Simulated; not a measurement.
The calculation used DFT PBE, scalar-relativistic, plane waves, PAW. All cells share a 420 eV cutoff and Γ-centred k meshes spaced at most about 0.3 Å⁻¹ (about 0.25 or finer for metals, 2π included). No spin polarisation.

All energies are static (0 K, no zero-point motion).

Two forms of BO were relaxed alike.

1.

```xyz
8
Lattice="3.9836 0.0000 0.0000 0.8239 4.4483 0.0000 0.3748 1.9422 5.0835" Properties=species:S:1:pos:R:3 pbc="T T T"
B     3.6883    4.4190    2.3930
B     0.6367    1.9001    2.0102
B     1.7780    1.4940    0.7959
B     2.2843    4.5638    3.4360
O     1.1042    5.1641    2.8450
O     2.0623    3.9891    4.6261
O     4.0004    3.0041    2.3930
O     2.6877    0.5068    1.0428
```

2.

```xyz
2
Lattice="1.1959 0.6905 4.8231 -1.1959 0.6905 4.8231 0.0000 -1.3809 4.8231" Properties=species:S:1:pos:R:3 pbc="T T T"
B     0.0000    0.0000    3.8636
O     0.0000    0.0000   14.1096
```

**Question.** Which would you expect to be lower, and how large is the difference?

**Answer.** Cell 1 is lower, by 1.00 eV/atom. Cell 1 has space group P1 (No. 1), 11.3 Å³/atom and a gap of 2.09 eV on its mesh; cell 2 has space group R3m (No. 160), 11.9 Å³/atom and no gap. Counting O atoms around B (those within 1.25 times the shortest such distance or 1.15 times the sum of covalent radii; a plus sign parts nearer from farther groups; a slash parts the counts of unlike sites), cell 1 has B 1+1/2/2+1 and cell 2 has B 3. Cell 1 holds B–B pairs (shortest 1.72 Å); in cell 2 the shortest B–B distance is 2.39 Å. Both come from invented guesses.

No dispersion correction is applied, so the spacing and binding between layers, chains or molecules are poorly described (R3m), and this can change margins and order among such cells. Kohn–Sham gaps at this level usually fall short of measured ones. In R3m an odd number of electrons in the primitive cell allows no gap without spin; a larger cell or a magnetic state could open one. Cells relaxed within their symmetry can be saddle points.
